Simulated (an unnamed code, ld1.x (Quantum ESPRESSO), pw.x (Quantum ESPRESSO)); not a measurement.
**Equation-of-state test of one ultrasoft potential (V (Z = 23))**

V (Z = 23), ultrasoft, made with ld1.x (Quantum ESPRESSO) 7.5 (PBE, scalar-relativistic). Core [Ar], reference 3d3 4s2 4p0. Waves: 4s (bound): rcut 2.90, rcutus 3.10 bohr; 4s channel at 0.9 Ry: rcut 2.90, rcutus 3.10 bohr; 4p (bound, empty): rcut 2.55, rcutus 2.90 bohr; 4p channel at 3.65 Ry: rcut 2.55, rcutus 2.90 bohr; 3d (bound): rcut 1.55, rcutus 1.65 bohr; 3d channel at 2.95 Ry: rcut 1.55, rcutus 1.65 bohr. Local part: all-electron potential smoothed inside 1.60 bohr (lloc = -2). Core correction: none. Augmentation charge: PSQ, inside the norm-conserving radii.

Crystal test: fcc V in pw.x 7.5, no spin, 15³ k-points, Fermi–Dirac smearing 0.01 Ry, cutoffs 70/560 Ry. The reference is all-electron LAPW (unnamed code) with the same functional, mesh and smearing; V0 and B0 come from Birch–Murnaghan fits to the pressures at five volumes. Errors are pseudo minus all-electron; Δ is the rms difference of the E(V) curves that follow from these fits, minima aligned, over ±6 % about the mean V0. Mesh and smearing are coarse, so the numbers serve the comparison and aren't converged zero-temperature values; the lattice is a test structure that the element need not adopt.

| V (Å³/atom) | P all-electron (GPa) | P pseudo (GPa) |
| --- | --- | --- |
| 13.271 | 9.40 | 17.57 |
| 13.620 | 4.23 | 11.76 |
| 13.969 | -0.35 | 6.62 |
| 14.318 | -4.40 | 2.08 |
| 14.667 | -7.98 | -1.93 |

All-electron: a0 = 3.820 Å (V0 = 13.94 Å³/atom), B0 = 173.4 GPa.

Pseudopotential: mean pressure error (GPa): +7.04; a0 (Å): 3.870; a0 error (%): +1.31; B0 error (%): -4.0; Δ (meV/atom): 20.6. The largest radius (3.10 bohr) exceeds half the bond length (2.55 bohr), so the spheres overlap, which is one possible source of error among others. This is a poor potential for the solid.

Problem. At the middle volume, how do free energy and pressure move when the wave cutoff is lowered (ecutrho held at 560 Ry)?

Solution.

```
cutoff (Ry)  shift of F (meV/atom)  shift of P (GPa)
         32                 +147.5             -4.30
         42                  +88.6             +1.90
         56                  +26.4             -1.55
```

The run at the middle volume (120 k-points, 9 iterations) took about 22 s on one core of a shared host (Neoverse-V1, 32 threads, 247 GiB, load 14).
